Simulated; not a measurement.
# GdMg₃ (AuCu3-type structure)

Level of theory: DFT, PBE, scalar-relativistic, collinear spin; plane waves to 420 eV with PAW datasets, Γ-centred 8×8×4 mesh, 0.05 eV Gaussian smearing; PAW files: the program's generated set soft_2.

```yaml
crystal:
  lattice:
    - [4.69274, 0.00000, 4.69274]
    - [0.00000, 4.69274, 4.69274]
    - [0.00000, 0.00000, 9.38548]
  atoms:
    - { symbol: Gd, position: [0.00000, 0.00000, 0.00000] }
    - { symbol: Mg, position: [0.00000, 0.50000, 0.00000] }
    - { symbol: Mg, position: [0.50000, 0.50000, 0.50000] }
    - { symbol: Mg, position: [0.50000, 0.00000, 0.00000] }
    - { symbol: Gd, position: [0.00000, 0.00000, 0.50000] }
    - { symbol: Mg, position: [0.00000, 0.50000, 0.50000] }
    - { symbol: Mg, position: [0.50000, 0.50000, 0.00000] }
    - { symbol: Mg, position: [0.50000, 0.00000, 0.50000] }
```

The start was a prototype's sites filled with these elements. The Crystallography Open Database lists the compound in space group Fm-3m, so this is a trial structure.

Magnetic state: antiferromagnetic, site spin moments Gd 7.47, -7.47 μB.

The cell above was scaled in volume, its shape and atoms being fixed by the lattice's symmetry. Energies are counted from the cell above.

```csv
V (Å³/atom),ΔE (meV/atom),P from the stress (GPa)
24.415,9.96,2.38
24.802,5.11,1.66
25.319,1.21,0.79
25.836,0.00,0.00
26.352,1.22,-0.72
26.869,4.64,-1.37
27.644,13.44,-2.23
28.419,26.12,-2.98
```

Problem. Do the energies and the pressures agree? Compare −ΔE/ΔV between neighbouring points (1 meV/Å³ = 0.1602 GPa) with the mean of their pressures.

Solution. 
```tsv
interval (Å³/atom)	−ΔE/ΔV (GPa)	mean P (GPa)
24.41 to 24.80	2.0	2.0
24.80 to 25.32	1.2	1.2
25.32 to 25.84	0.4	0.4
25.84 to 26.35	-0.4	-0.4
26.35 to 26.87	-1.1	-1.0
26.87 to 27.64	-1.8	-1.8
27.64 to 28.42	-2.6	-2.6
```
They differ by 0.02 GPa at most.

Problem. What do the two routes give for V0, B0 and B0′?

Solution. A third-order Birch–Murnaghan fit of the energies: V0 = 25.83 Å³/atom, B0 = 38 GPa, B0′ = 4.0. A polynomial of P in ln V, with B = −dP/d ln V at P = 0: V0 = 25.84 Å³/atom, B0 = 38 GPa, B0′ = 3.9.

B0·V0 = 37.7 GPa × 25.83 Å³ = 6.07 eV/atom sets the scale: near the minimum ΔE ≈ ½ B0 V0 x², with x = V/V0 − 1, and a pressure of 0.4 GPa squeezes the volume by about 1 %. At the ends of the curve: x = −5.5 % predicts 9.1 meV/atom and the run gives 10.0; x = +10.0 % predicts 30.6 meV/atom and the run gives 26.1. The lopsidedness is anharmonic: atoms resist being pushed together more than being pulled apart.

Without a U the 4f levels of Gd lie too near the Fermi level, so their share of the states there, and what hangs on it, is overstated. Scalar-relativistic only: spin–orbit splittings of the heavy atoms' levels are missing. The run wasn't fully tested for a lower electronic state. Site moments are of spin, integrated over atomic spheres. The run is a metal.

Cost: 8 of the runs behind this (inputs of 8 atoms) took 15 s to 2.2 min of wall time each (median 18 s), on 2 threads of Arm Neoverse V2. Launch command: `dft run input.yaml --threads 2 --pin off --max-ram 2662MiB --backend cpu --events-out ev --progress --plain --runs-dir out`. The hosts were shared, so the times are rough. The program was a development build.
